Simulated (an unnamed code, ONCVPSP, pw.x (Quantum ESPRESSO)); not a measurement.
## From atom to crystal: ONCV potential for lanthanum

La, optimised norm-conserving Vanderbilt (ONCV), made with ONCVPSP 4.0.1 (PBE, scalar-relativistic). Core [Kr] 4d10, reference 5s2 5p6 5d1 6s1.75 (charge +0.25). Waves: 5s+6s: rc 2.80 bohr, ncon 4, nbas 8, qcut 4.2 1/bohr, 2 projectors; 5p: rc 3.50 bohr, ncon 4, nbas 8, qcut 3.9 1/bohr, 1 projector; 5d: rc 4.08 bohr, ncon 3, nbas 8, qcut 3.9 1/bohr, 2 projectors, debl 3.7 Ha; f scattering state at 0.08 Ha: rc 4.44 bohr, ncon 4, nbas 7, qcut 3.1 1/bohr, 1 projector. Local part: polynomial inside 2.28 bohr (lpopt 2, dvloc0 0 Ha). Core correction: Teter function, fcfact 5.75, rcfact 1.6.

In the f channel the program set the typed energies aside and used -0.209 Ha.

Atomic tests: cutoffs needed: 5.4 Ha and 7.3 Ha (the cutoffs (Ha) at which the residual kinetic energy of the hardest occupied pseudo-wave falls to 1 and 0.1 mHa per electron); ghost test: no bound ghost flagged; no localised positive-energy state flagged; largest excitation error: -158 meV (all-electron minus pseudo) for 5s2 5p5 5d1 6s2, out of 4 test configurations.

Crystal test: bcc La in pw.x 7.5, no spin, 11³ k-points, Fermi–Dirac smearing 0.01 Ry, cutoffs 50/200 Ry. The reference is all-electron LAPW (unnamed code) with the same functional, mesh and smearing; V0 and B0 come from Birch–Murnaghan fits to the pressures at five volumes. Errors are pseudo minus all-electron; Δ is the rms difference of the E(V) curves that follow from these fits, minima aligned, over ±6 % about the mean V0. Mesh and smearing are coarse, so the numbers serve the comparison and aren't converged zero-temperature values; the lattice is a test structure that the element need not adopt.

```json
{"V (Å³/atom)": "35.920", "P all-electron (GPa)": "1.64", "P pseudo (GPa)": "13.90"}
{"V (Å³/atom)": "36.866", "P all-electron (GPa)": "0.89", "P pseudo (GPa)": "12.78"}
{"V (Å³/atom)": "37.811", "P all-electron (GPa)": "0.21", "P pseudo (GPa)": "11.59"}
{"V (Å³/atom)": "38.756", "P all-electron (GPa)": "-0.41", "P pseudo (GPa)": "10.34"}
{"V (Å³/atom)": "39.702", "P all-electron (GPa)": "-0.97", "P pseudo (GPa)": "9.10"}
```

All-electron: a0 = 4.241 Å (V0 = 38.13 Å³/atom), B0 = 25.4 GPa.

Pseudopotential: mean pressure error (GPa): +11.27. The pressure does not cross zero within the volumes sampled, so no fit is given. The largest radius (4.44 bohr) exceeds half the bond length (3.46 bohr), so the spheres overlap, which is one possible source of error among others. This is a poor potential for the solid.

Task: At the middle volume, how do free energy and pressure move when the wave cutoff is lowered (ecutrho kept at four times it)?

Result:

```csv
cutoff (Ry),shift of F (meV/atom),shift of P (GPa)
22,+2.1,-0.01
30,+0.4,-0.00
40,+0.1,+0.00
```

The run at the middle volume (56 k-points, 8 iterations) took about 14 s on one core of a shared host (Intel(R) Xeon(R) Platinum 8488C, 96 threads, 744 GiB, load 56).
